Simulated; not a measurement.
All numbers below come from DFT PBE, scalar-relativistic, plane waves, PAW. All cells share a 420 eV cutoff and Γ-centred k meshes spaced at most about 0.3 Å⁻¹ (about 0.25 or finer for metals, 2π included). No spin polarisation.

Each guess is relaxed in cell and atoms at zero pressure, on a coarse mesh first where it starts far from rest and then on a converged one. The steps can't lower the symmetry of the start, but it can rise. Energies are static (0 K, no zero-point motion).

Two unrelaxed guesses for LaF5:

Guess 1.

```
La F
1.0
     0.00000    3.50827    3.50827
     3.50827    0.00000    3.50827
     3.50827    3.50827    0.00000
La F
1 5
Direct
  0.00000 0.00000 0.00000
  0.12500 0.62500 0.62500
  0.62500 0.62500 0.62500
  0.62500 0.12500 0.62500
  0.62500 0.62500 0.12500
  0.25000 0.25000 0.25000
```

Guess 2.

```
La F
1.0
     2.29430   -3.06222    0.00000
     2.29430    3.06222    0.00000
     0.00000    0.00000    6.19978
La F
1 5
Direct
  0.50000 0.50000 0.00000
  0.00000 0.50000 0.50000
  0.50000 0.00000 0.50000
  0.50000 0.50000 0.65527
  0.50000 0.50000 0.34473
  0.00000 0.00000 0.00000
```

**Question.** Do they relax into the same structure? If not, which is lower?

**Answer.** No. Guess 1 ends lower, by 241 meV/atom. Guess 1: F-43m at 14.4 Å³/atom → F-43m at 11.6 Å³/atom; Guess 2: Cmmm at 14.5 Å³/atom → Cmmm at 33.6 Å³/atom. Counting F atoms around La (those within 1.25 times the shortest such distance or 1.15 times the sum of covalent radii, 1.27 where that leaves under three), the end of guess 1 has La 16 and the end of guess 2 has La 4. End of guess 1. Conventional cell: a = 6.521 Å. La is surrounded by 16 F at 2.70–2.82 Å; F on a site of symmetry 3m is surrounded by 6 F at 2.29–2.32 Å, 3 La at 2.70 Å and 3 F at 2.70 Å; F on a site of symmetry -43m has 12 F at 2.70 Å and 4 La at 2.82 Å. End of guess 2. Conventional cell: a = 4.486 Å, b = 13.889 Å, c = 6.479 Å. La has 2 F at 2.11 Å and 2 F at 2.24 Å; F on a site of symmetry 2/m is surrounded by 2 F at 2.24 Å (long against covalent radii, as for large ions); F on a site of symmetry mm2 has 1 La at 2.11 Å and 1 F at 2.27 Å; 1 more site not described.

Ends held by symmetry can be saddle points. Neither end is the lowest form computed: that has space group P-6m2 (No. 187) and lies 76 meV/atom below the better end. Weakly bound directions are ill-defined at this level, which has no dispersion term (Cmmm), and this can change margins and order among such cells. Some types were kept out of the candidates beforehand, so the set may lack a known form.
